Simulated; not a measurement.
# How much does Al in Cu(111), 2x2 scatter?

How strong a scatterer is Al in Cu(111), 2x2, and does relaxation matter?

Main program and level: unnamed code; plane-wave DFT, PBE, PAW files; ballistic transport by layer matching (Landauer), zero bias; PAW set soft_1, in the first sound run; inputs show where later runs differ.

### Step 1. Starting point

The cell holds 44 atoms: 43 Cu and 1 Al. Cell: a = 5.112 Å, b = 5.112 Å, c = 23.005 Å, α = 86.8°, β = 93.2°, γ = 120.0°. It derives from Cu. Regions: lead, 24 atoms (24 Cu); scattering region, 20 atoms (19 Cu and 1 Al). The structure is stacked along c, and the current runs across the ab planes.

### Step 2. Transmission at ideal sites

The defect sits in one plane of the supercell, all atoms on ideal sites; the layers about the cell's end are the lead. The mesh across the current, 12×12, is finer than the density's, because channels open and close sharply across the zone. Energies from -0.1 to 0.1 eV in steps of 0.05 eV are too few for the program's thermal sum, so it prints no conductance; for a metal the transmission near the Fermi level serves, at a fraction of the cost.

File input.yaml:

```yaml
crystal:
  lattice:
    - [5.1123254594, 0.0, 0.0]
    - [-2.5561627297, 4.4274037203, 0.0]
    - [-1.2780813649, 0.73790062, 22.9580794202]
  atoms:
    - { symbol: Cu, position: [0.0075757576, 0.9924242424, 0.0454545455] }
    - { symbol: Cu, position: [0.0075757576, 0.4924242424, 0.0454545455] }
    - { symbol: Cu, position: [0.5075757576, 0.9924242424, 0.0454545455] }
    - { symbol: Cu, position: [0.5075757576, 0.4924242424, 0.0454545455] }
    - { symbol: Cu, position: [0.1893939394, 0.3106060606, 0.1363636364] }
    - { symbol: Cu, position: [0.1893939394, 0.8106060606, 0.1363636364] }
    - { symbol: Cu, position: [0.6893939394, 0.3106060606, 0.1363636364] }
    - { symbol: Cu, position: [0.6893939394, 0.8106060606, 0.1363636364] }
    - { symbol: Cu, position: [0.3712121212, 0.1287878788, 0.2272727273] }
    - { symbol: Cu, position: [0.3712121212, 0.6287878788, 0.2272727273] }
    - { symbol: Cu, position: [0.8712121212, 0.1287878788, 0.2272727273] }
    - { symbol: Cu, position: [0.8712121212, 0.6287878788, 0.2272727273] }
    - { symbol: Cu, position: [0.053030303, 0.946969697, 0.3181818182] }
    - { symbol: Cu, position: [0.053030303, 0.446969697, 0.3181818182] }
    - { symbol: Cu, position: [0.553030303, 0.946969697, 0.3181818182] }
    - { symbol: Cu, position: [0.553030303, 0.446969697, 0.3181818182] }
    - { symbol: Cu, position: [0.2348484848, 0.2651515152, 0.4090909091] }
    - { symbol: Cu, position: [0.2348484848, 0.7651515152, 0.4090909091] }
    - { symbol: Cu, position: [0.7348484848, 0.2651515152, 0.4090909091] }
    - { symbol: Cu, position: [0.7348484848, 0.7651515152, 0.4090909091] }
    - { symbol: Al, position: [0.4166666667, 0.0833333333, 0.5] }
    - { symbol: Cu, position: [0.4166666667, 0.5833333333, 0.5] }
    - { symbol: Cu, position: [0.9166666667, 0.0833333333, 0.5] }
    - { symbol: Cu, position: [0.9166666667, 0.5833333333, 0.5] }
    - { symbol: Cu, position: [0.0984848485, 0.9015151515, 0.5909090909] }
    - { symbol: Cu, position: [0.0984848485, 0.4015151515, 0.5909090909] }
    - { symbol: Cu, position: [0.5984848485, 0.9015151515, 0.5909090909] }
    - { symbol: Cu, position: [0.5984848485, 0.4015151515, 0.5909090909] }
    - { symbol: Cu, position: [0.2803030303, 0.2196969697, 0.6818181818] }
    - { symbol: Cu, position: [0.2803030303, 0.7196969697, 0.6818181818] }
    - { symbol: Cu, position: [0.7803030303, 0.2196969697, 0.6818181818] }
    - { symbol: Cu, position: [0.7803030303, 0.7196969697, 0.6818181818] }
    - { symbol: Cu, position: [0.4621212121, 0.0378787879, 0.7727272727] }
    - { symbol: Cu, position: [0.4621212121, 0.5378787879, 0.7727272727] }
    - { symbol: Cu, position: [0.9621212121, 0.0378787879, 0.7727272727] }
    - { symbol: Cu, position: [0.9621212121, 0.5378787879, 0.7727272727] }
    - { symbol: Cu, position: [0.1439393939, 0.8560606061, 0.8636363636] }
    - { symbol: Cu, position: [0.1439393939, 0.3560606061, 0.8636363636] }
    - { symbol: Cu, position: [0.6439393939, 0.8560606061, 0.8636363636] }
    - { symbol: Cu, position: [0.6439393939, 0.3560606061, 0.8636363636] }
    - { symbol: Cu, position: [0.3257575758, 0.1742424242, 0.9545454545] }
    - { symbol: Cu, position: [0.3257575758, 0.6742424242, 0.9545454545] }
    - { symbol: Cu, position: [0.8257575758, 0.1742424242, 0.9545454545] }
    - { symbol: Cu, position: [0.8257575758, 0.6742424242, 0.9545454545] }
kpoints:
  mp_grid: { grid: [5, 5, 1] }
hamiltonian:
  xc: pbe
  pseudopotentials: { kind: paw, paw: { folder: soft_1 } }
scf:
  occupations: { method: fermi_dirac, width: 0.1 }
output:
  transmission: { leads: [[0, 4]], kmesh: [12, 12], e_range: [-0.1, 0.1], de: 0.05 }
  write_potential: true
  write_density: true
  volumetric_format: npy
  elf: true
```

Command:

```
dft run input.yaml --threads 4 --pin off --max-ram 15360MiB --backend cpu --events-out ev --progress --plain --runs-dir out
```

Numbers of over 12 decimals in the logs are rounded to 6 here.

The program printed:

```text
Engine: dft, aarch64-unknown-linux-gnu
Pseudopotentials: kind: paw
Pseudopotential: Cu, paw, valence charge 19, recommended cutoff 420 eV (normal), soft_1/Cu.paw
Pseudopotential: Al, paw, valence charge 3, recommended cutoff 420 eV (normal), soft_1/Al.paw
Functional definition: PBE
  parameter kappa = 0.804
  parameter beta = 0.066725
  exchange = pbe_x(kappa = kappa, mu = beta*pi^2/3)
  correlation = pbe_c(beta = beta)
Crystal: 44 atoms, lattice volume = 519.641 Å³
Basis set: ecut = 420 eV, 10219 PW (Γ)
Bands: 492, of which v1, the nominal top of the filled ones, is band 410 counted from 1 (409 counted from 0)
Symmetry: 4 space group operations
Space group: C2/m (ITA 12), of the structure as read, at distance tolerance 8.0e-5 Å
k-points: 9 of 25
Non-local potential: Cu, projectors of the file, l = 0: 3, l = 1: 2, l = 2: 3, l = 3: 1
Non-local potential: Al, projectors of the file, l = 0: 2, l = 1: 2, l = 2: 1
PAW form: soft (Blöchl's): semilocal exchange-correlation on the pseudo side does not see the compensation charge
PAW one-centre angular grid: Cu, 590 points (default); XC on 64 Gauss nodes
PAW one-centre angular grid: Al, 110 points (default); XC on 64 Gauss nodes
Initial density: superposition of atomic densities (chi_scale 0.1, normalization cell, long waves kept (reshape's long-wave potential 0.45 eV rms))
Initial wavefunctions: pseudopotential atomic-orbital guess
Functional: x = pbe(κ = 0.804, μ = 0.219515), c = pbe(β = 0.066725)
SCF iter   1: F=—  HF=-285465.654364 eV  |F-HF|=—  |Δ(HF+E_count)|=         —  Δρ=2.82e-1  dr2=5.16e2  ethr=3.10e-3  ⟨swp⟩=4.6  Hψ=13293  notcnv=0  defer=16
preconditioner: auto → Kerker (q_TF=auto, 2.944 Å⁻¹)  [metal: Δε(μ)=0.040 eV  Ē_g=8.968 eV  σ=0.100 eV  W_gap=0.10  n_scr=240 (ndim 8)  ℏωp=35.5 eV  f_vac=0.000  D(μ)=20.90/eV (n_scr^D=170)]
SCF iter   2: F=—  HF=-285430.215187 eV  |F-HF|=—  |Δ(HF+E_count)|=    3.54e1  Δρ=8.47e-2  dr2=1.67e2  ethr=3.10e-3  ⟨swp⟩=2.0  Hψ=8604  notcnv=0  defer=496
SCF iter   3: F=—  HF=-285423.222140 eV  |F-HF|=—  |Δ(HF+E_count)|=    6.99e0  Δρ=5.05e-2  dr2=5.12e1  ethr=3.10e-3  ⟨swp⟩=2.0  Hψ=5240  notcnv=0  defer=531
SCF iter   4: F=—  HF=-285421.110538 eV  |F-HF|=—  |Δ(HF+E_count)|=    2.11e0  Δρ=1.48e-2  dr2=2.11e1  ethr=3.10e-3  ⟨swp⟩=2.0  Hψ=6103  notcnv=0  defer=531
SCF iter   5: F=—  HF=-285421.421583 eV  |F-HF|=—  |Δ(HF+E_count)|=   3.11e-1  Δρ=7.39e-3  dr2=4.53e0  ethr=2.57e-3  ⟨swp⟩=1.9  Hψ=5132  notcnv=0  defer=536
SCF iter   6: F=—  HF=-285421.234113 eV  |F-HF|=—  |Δ(HF+E_count)|=   1.87e-1  Δρ=7.73e-3  dr2=1.76e0  ethr=5.52e-4  ⟨swp⟩=2.0  Hψ=6008  notcnv=0  defer=540
SCF iter   7: F=—  HF=-285421.222083 eV  |F-HF|=—  |Δ(HF+E_count)|=   1.20e-2  Δρ=3.38e-3  dr2=3.96e-1  ethr=2.14e-4  ⟨swp⟩=1.4  Hψ=4552  notcnv=0  defer=540
SCF iter   8: F=—  HF=-285421.211033 eV  |F-HF|=—  |Δ(HF+E_count)|=   1.10e-2  Δρ=1.16e-3  dr2=4.32e-2  ethr=4.84e-5  ⟨swp⟩=1.0  Hψ=4684  notcnv=0  defer=539
SCF iter   9: F=—  HF=-285421.212267 eV  |F-HF|=—  |Δ(HF+E_count)|=   1.23e-3  Δρ=4.63e-4  dr2=2.93e-3  ethr=5.27e-6  ⟨swp⟩=1.0  Hψ=3886  notcnv=0  defer=539
SCF iter  10: F=—  HF=-285421.212367 eV  |F-HF|=—  |Δ(HF+E_count)|=   1.00e-4  Δρ=1.99e-4  dr2=6.44e-4  ethr=3.58e-7  ⟨swp⟩=2.0  Hψ=4967  notcnv=0  defer=539
SCF iter  11: F=—  HF=-285421.212400 eV  |F-HF|=—  |Δ(HF+E_count)|=   3.21e-5  Δρ=1.03e-4  dr2=8.72e-5  ethr=7.85e-8  ⟨swp⟩=2.1  Hψ=7161  notcnv=0  defer=539
SCF iter  12: F=—  HF=-285421.212280 eV  |F-HF|=—  |Δ(HF+E_count)|=   1.19e-4  Δρ=4.63e-5  dr2=4.55e-5  ethr=1.06e-8  ⟨swp⟩=2.0  Hψ=5770  notcnv=0  defer=539
SCF iter  13: F=—  HF=-285421.212279 eV  |F-HF|=—  |Δ(HF+E_count)|=   7.69e-7  Δρ=3.01e-5  dr2=1.21e-5  ethr=5.55e-9  ⟨swp⟩=2.0  Hψ=5892  notcnv=0  defer=539
SCF iter  14: F=—  HF=-285421.212278 eV  |F-HF|=—  |Δ(HF+E_count)|=   1.11e-6  Δρ=1.07e-5  dr2=2.90e-6  ethr=1.48e-9  ⟨swp⟩=2.0  Hψ=5830  notcnv=0  defer=539
SCF iter  15: F=—  HF=-285421.212278 eV  |F-HF|=—  |Δ(HF+E_count)|=   3.17e-8  Δρ=7.67e-6  dr2=4.92e-7  ethr=3.54e-10  ⟨swp⟩=2.0  Hψ=5817  notcnv=0  defer=539
SCF iter  16: F=-285421.212278 eV  HF=-285421.212278 eV  |F-HF|=5.49e-8  |Δ(HF+E_count)|=   5.27e-8  Δρ=2.20e-6  dr2=5.65e-8  ethr=1.22e-11  ⟨swp⟩=7.1  Hψ=18064  notcnv=0
SCF 1 converged in 16 iterations: F = -285421.212278 eV  dr2 = 5.65e-8
  greatest PAW one-centre occupation: 1.000 electrons in one spin orbital (limit 2), on the Cu atom at site 25 (counted from 0), in its partial waves of l = 0
transmission: 151 of 1505 steps passed
transmission: 303 of 1505 steps passed
[...]
transmission: 1505 of 1505 steps passed
SCF converged after 16 iterations
Free energy (F): -285421.212278 eV
Harris-Foulkes:  -285421.212278 eV  (|F-HF|=5.49e-8)
Internal energy: -285420.729642 eV  (E = F + TS)
E sigma→0 (E₀):  -285420.970960 eV
Entropy (-TS):   -0.482636 eV (-10.969 meV/atom)
Fermi energy:    16.250888 eV
--- Per-component energies (eV) ---
  E_band       = -15858.404617
  E_kinetic    = 11283.425297
  E_local      = -199120.037750  (includes V_loc(G=0)·N_el)
  E_nonlocal   = 38258.262945
  E_hartree    = 84721.738380
  E_xc         = -3009.085907
  E_vxc        = -3866.263833  (∫ρ·V_xc dr)
  E_paw        = -78500.175808  (= ΣΔE_a)
  E_vpaw       = -31857.330331  (= ΣTr[D̂ρ^β])
  E_aug_tail   = 0.044218  (compensation charges beyond the density's cutoff)
  E_ewald      = -139054.901018
  E_smearing   = -0.482636  (= −TS)
  E_closure    = 0.000000  (closes the sum)
  Σ components = -285421.212278   (vs F -285421.212278, Δ=0.00e0)
--- Band table (eV; the first three rows and the last of 9) ---
  k-point 0: bands = [... 406 lower, 16.2599, 16.3050, 16.5510, 16.5982, 16.6960, 16.7290, 16.9107, 16.9443, ... 78 higher]
  k-point 1: bands = [... 406 lower, 15.8708, 15.9944, 16.0232, 16.0892, 16.1285, 16.1814, 16.3138, 16.4583, ... 78 higher]
  k-point 2: bands = [... 406 lower, 16.0003, 16.0248, 16.0983, 16.1467, 16.2520, 16.4665, 16.5331, 16.5738, ... 78 higher]
  k-point 8: bands = [... 406 lower, 15.9805, 15.9927, 16.0638, 16.0665, 16.2534, 16.2682, 16.4048, 16.4059, ... 78 higher]
--- Transmission ---
  basis      : 199 plane waves across, 35 finite elements along
  points     : 43, standing for a mesh of 12 x 12
  energies   : 5 from -0.100000 to 0.100000 eV about the Fermi level, 0.050000 eV apart; the leads are filled to 0.000000 eV, and channels, transmission and decay are at 0.000000 eV
  crystal 0  : Cu4, at the sites [0, 4], period 2.0871 Å, over 20.87 Å; its Hamiltonian steps by up to 3.6 meV
    offset         : up to 0.0000 Å between an atom of the period and one for which it stands
    channels       : 3.145833e0 a spin
    conductance    : none, the energies end too early or step too widely for 300 K: set another output.transmission.e_range or a lower de, or, where they end at an eighth of basis.ecutwfc, a higher one
  junction   : crystal 0 to crystal 0, 0.70 to 21.57 Å
    transmission   : 2.935625e0 a spin
    conductance    : none, the energies end too early or step too widely for 300 K: set another output.transmission.e_range or a lower de, or, where they end at an eighth of basis.ecutwfc, a higher one
```

Run time: 4.6 min. Hardware: 4 threads of Arm Neoverse V2, shared host; peak memory 5.1 GiB; 17 min of CPU time.

Reading the cycles: dr2 is the Hartree energy of the density residual (eV), the measure of convergence; HF is the Harris–Foulkes estimate of the energy, which meets the free energy F at convergence.

Numbers from this step:

| Property | Result |
| --- | --- |
| free energy | -285421.2123 eV |
| energy at zero smearing | -285420.9710 eV |
| Fermi energy | 16.25 eV |
| cell area | 22.63 Å² |
| transmission per spin nearest the Fermi level | 2.936 |
| open channels per spin nearest the Fermi level | 3.146 |
| step of the lead's potential | 3.6 meV |

Per spin. The transmission, zone mean by energy, zero at the Fermi level:

| energy (eV) | transmission, zone mean |
| --- | --- |
| -0.1000 | 2.92 |
| -0.0500 | 2.94 |
| 0.0000 | 2.94 |
| 0.0500 | 2.93 |
| 0.1000 | 2.93 |

Per spin. The open channels, zone mean, lead by energy, zero at the Fermi level:

| energy (eV) | open channels, zone mean, lead |
| --- | --- |
| -0.1000 | 3.13 |
| -0.0500 | 3.15 |
| 0.0000 | 3.15 |
| 0.0500 | 3.15 |
| 0.1000 | 3.15 |

Transmission over k1 and k2. At 0.0000 eV from the Fermi level.

Ten even steps from '_' (1.53) to '@' (3.77):
```
**@@********@@**********
****@@++++++@@**********
****++@@====@@++********
****++==++++++==++******
****++==++::::++==++****
@@@@@@@@++::__::++@@@@@@
******++==++::::++==++**
********++==++++++==++**
**********++@@====@@++**
************@@++++++@@**
************@@********@@
@@**********@@**********
```
Columns: k1 (b1) from -0.5 to 0.417; rows upwards: k2 (b2) from -0.5 to 0.417.

Open channels over k1 and k2. At 0.0000 eV from the Fermi level.

Values, 12 rows by 12 columns:
```
3.00 4.00 3.00 3.00 3.00 3.00 4.00 3.00 3.00 3.00 3.00 3.00
3.00 3.00 4.00 3.00 3.00 3.00 4.00 3.00 3.00 3.00 3.00 3.00
3.00 3.00 3.00 4.00 3.00 3.00 4.00 3.00 3.00 3.00 3.00 3.00
3.00 3.00 3.00 3.00 3.00 3.00 3.00 3.00 3.00 3.00 3.00 3.00
3.00 3.00 3.00 3.00 3.00 3.00 3.00 3.00 3.00 3.00 3.00 3.00
4.00 4.00 4.00 4.00 3.00 3.00 3.00 3.00 3.00 4.00 4.00 4.00
3.00 3.00 3.00 3.00 3.00 3.00 3.00 3.00 3.00 3.00 3.00 3.00
3.00 3.00 3.00 3.00 3.00 3.00 3.00 3.00 3.00 3.00 3.00 3.00
3.00 3.00 3.00 3.00 3.00 3.00 4.00 3.00 3.00 4.00 3.00 3.00
3.00 3.00 3.00 3.00 3.00 3.00 4.00 3.00 3.00 3.00 4.00 3.00
3.00 3.00 3.00 3.00 3.00 3.00 4.00 3.00 3.00 3.00 3.00 4.00
4.00 3.00 3.00 3.00 3.00 3.00 4.00 3.00 3.00 3.00 3.00 3.00
```
Columns: k1 (b1) from -0.5 to 0.417; rows upwards: k2 (b2) from -0.5 to 0.417.

Electrostatic potential energy in the ca plane at fractional y = 0.083, with atoms of Al and Cu within 0.2 Å of it. With pseudopotentials it is smooth inside the atoms' cores, unlike the true potential.

Ten even steps from '0' (-44 eV) to '9' (19 eV), each cell a mean:
```
99999962258999999999998400169999999999995001
99999830027999999999998400179999999988997435
99999830038999999999999733589988999756899888
99999964469986789988899988899877898634799999
99999998899963479986799999999877899645899878
99899999999853479987899877899988999878997424
99999998789976799999998778779999999999995000
99999962258999999999998799879999999999995001
99999830027999999999998799879999999988997435
99999830038999999999998777789988999756899888
99999964469986789988899888899877898634799999
99999998899963479986799999999877899645899878
99899999999853479987899977899988999878997424
99999998789976799999999721489999999999995000
```
Columns run along c (16.0 Å, from fractional 0.11 to 0.80 of the cell; values clipped at the 3rd and 97th percentile), rows up along a (5.1 Å). Atoms in or near the plane, at fractional coordinates: Al at (0.50, 0.42), Cu at (0.50, 0.92), Cu at (0.77, 0.46), Cu at (0.77, 0.96).

ELF in the ca plane at fractional y = 0.083, with atoms of Al and Cu within 0.2 Å of it. It is the smooth field of the valence electrons, not physical close to the nuclei.

Ten even steps from '0' (0.06) to '9' (0.65), each cell a mean:
```
32233211211222223333332159212333333333321362
22233115621333333333332157212332232212221111
22233114411322222222232111122211222111122212
32233211112211112211123222232111122111123222
32222221222211112211123555653111122111122111
22112322233111112211125766764211222111221111
22222211112211112222247510276422232222321372
32233211211222223333467303057543333333321362
22233115621333333333467301067432232212221111
22233114411222222222347521475321222111122212
32233211112211112211235777763211122111123222
32222221222211112211123555442111122111122111
22112322233111112211123222222211222111221111
22222211112211112222222112112322232222321372
```
Columns run along c (16.0 Å, from fractional 0.11 to 0.80 of the cell), rows up along a (5.1 Å). Atoms in or near the plane, at fractional coordinates: Al at (0.50, 0.42), Cu at (0.50, 0.92), Cu at (0.77, 0.46), Cu at (0.77, 0.96).

Valence density in the ca plane at fractional y = 0.083, with atoms of Al and Cu within 0.2 Å of it. It is the smooth field of the valence electrons, not physical close to the nuclei.

Ten steps, logarithmic in the rise over the least value, from '0' (0 e/Å³) to '9' (49 e/Å³), each cell a mean:
```
00000025531000000000001489620000000000003786
00000148851000000000001489620000000011001453
00000147841000000000000245310011000122100111
00000024420012110011100011100111101243100000
00000001100023310012100000000111101233100111
00100000000124310011100000000011000111001454
00000001110012110001000000000000000000003796
00000025531000000000000000000000000000003786
00000148851000000000000000000000000011001453
00000147841000000000000000000011000122100111
00000024420012110011100000000111101243100000
00000001100023310012100000000111101233100111
00100000000124310011100012100011000111001454
00000001110012110001000246410000000000003796
```
Columns run along c (16.0 Å, from fractional 0.11 to 0.80 of the cell), rows up along a (5.1 Å). Atoms in or near the plane, at fractional coordinates: Al at (0.50, 0.42), Cu at (0.50, 0.92), Cu at (0.77, 0.46), Cu at (0.77, 0.96).

Over the solved energies the transmission per spin lies between 2.92 and 2.94, out of 3.14 channels of the lead on average (up to 3.15).

### Step 3. Resistance at ideal sites

This step: plane-wave DFT, PBE, PAW files; ballistic transport by layer matching (Landauer), zero bias; area resistance of the defect plane and resistivity an atomic per cent; PAW set soft_1.

Numbers from this step:

* area resistance: 0.06664 fΩ m²
* T over the leads' mean channel count: 0.9330
* resistivity per at.% scaled from this dense plane, with the factor 3/4 for isotropic scattering: 0.9578 µΩ cm

Averaged over the energies near the Fermi level, 93.3 % of the channels pass, which makes 0.0666 fΩ m².

By hand, with T and the leads' channels N averaged over the energies near the Fermi level: RA = A (h/2e²)(1/T − 1/N) = 22.63×10⁻²⁰ m² × 12 906 Ω × (1/2.935 − 1/3.146) = 0.0666 fΩ m². Per atomic per cent: RA × A / V_atom × 0.01 × 3/4 = 0.958 µΩ cm, with the host's V_atom = 11.81 Å³.

(Continued in part 2 of 2.)

[Logs are printed without paths, hosts, clocks, repeated set-up lines and the standing remarks that a program may print on its own settings, such as how far it seeks lower states.]

[Hosts, paths, dates, database ids (printed as entryN), source tags and the programs' standing remarks are cut or masked in the printed files.]
